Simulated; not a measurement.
The calculation used an electronic-structure code, DFT PBE, scalar-relativistic, plane waves, PAW. Settings: cutoff 420 eV, Γ-centred meshes spaced at most about 0.3 Å⁻¹, and about 0.25 Å⁻¹ or finer for metals (2π included), Gaussian smearing. No spin polarisation.

These are static total energies at zero pressure.

Question: Which of these relaxed structures of Hf3GeW is the lowest in energy?
A.

```xyz
5
Lattice="4.4036 0.0000 0.0000 -2.2018 3.8136 0.0000 0.0000 0.0000 6.6143" Properties=species:S:1:pos:R:3 pbc="T T T"
Hf    2.2018    1.2712    1.7526
Hf    2.2018    1.2712    4.8617
Hf    0.0000    0.0000    0.0000
Ge    0.0000    0.0000    3.3071
W     0.0000    2.5424    0.0000
```

B.

```xyz
10
Lattice="6.8872 0.0000 0.0000 0.0000 6.8872 0.0000 0.0000 0.0000 5.0224" Properties=species:S:1:pos:R:3 pbc="T T T"
Hf    1.0463    4.4899    2.5112
Hf    4.4899    5.8410    2.5112
Hf    5.8410    2.3974    2.5112
Hf    2.3974    1.0463    2.5112
Hf    0.0000    0.0000    0.0000
Hf    3.4436    3.4436    0.0000
Ge    0.0000    3.4436    0.0000
Ge    3.4436    0.0000    0.0000
W     0.0000    0.0000    2.5112
W     3.4436    3.4436    2.5112
```

C.

```xyz
5
Lattice="4.8637 0.0000 0.0000 0.0000 4.8637 0.0000 0.0000 0.0000 4.8637" Properties=species:S:1:pos:R:3 pbc="T T T"
Hf    2.4319    2.4319    0.0000
Hf    0.0000    2.4319    2.4319
Hf    2.4319    0.0000    2.4319
Ge    2.4319    2.4319    2.4319
W     0.0000    0.0000    0.0000
```

D.

```xyz
5
Lattice="5.0519 0.0000 0.0000 0.0000 5.0519 0.0000 0.0000 0.0000 5.0519" Properties=species:S:1:pos:R:3 pbc="T T T"
Hf    2.5260    2.5260    0.0000
Hf    0.0000    2.5260    2.5260
Hf    2.5260    0.0000    2.5260
Ge    0.0000    0.0000    0.0000
W     2.5260    2.5260    2.5260
```

E.

```xyz
5
Lattice="5.7373 0.0000 0.0000 -2.8686 4.9686 0.0000 0.0000 0.0000 4.8959" Properties=species:S:1:pos:R:3 pbc="T T T"
Hf    2.8686    0.0000    0.0000
Hf   -1.4343    2.4843    0.0000
Hf    1.4343    2.4843    0.0000
Ge    0.0000    0.0000    2.4480
W     0.0000    0.0000    0.0000
```

Answer: A. The next of these, B, lies 260 meV/atom higher. Forms: A P-6m2; B P4/mbm; C antiperovskite type, Pm-3m; D antiperovskite type, Pm-3m; E P6/mmm. Counting Hf or W atoms around Ge (for each partner element, those within 1.25 times its shortest distance or 1.15 times the sum of covalent radii, where it is the nearest in units of that sum or under 1.3; a plus sign parts groups by distance over the sum of covalent radii; the shortest distance is added where it exceeds 1.18 times the sum of covalent radii): A has Ge 8; B has Ge 4+4; C has Ge 6; D has Ge 12 from 3.6 Å; E has Ge 2+12. All come from invented guesses. Even the lowest of the cells shown lies +0.36 eV/atom against the elements.

The k mesh leaves some 4 meV/atom of noise in the energy of each metallic cell. Spin–orbit coupling, which can matter for Hf and W, is left out. Cells relaxed within their symmetry can be saddle points. Some structure types and database cells were kept out of the candidates from the start, so a known form may be missing.
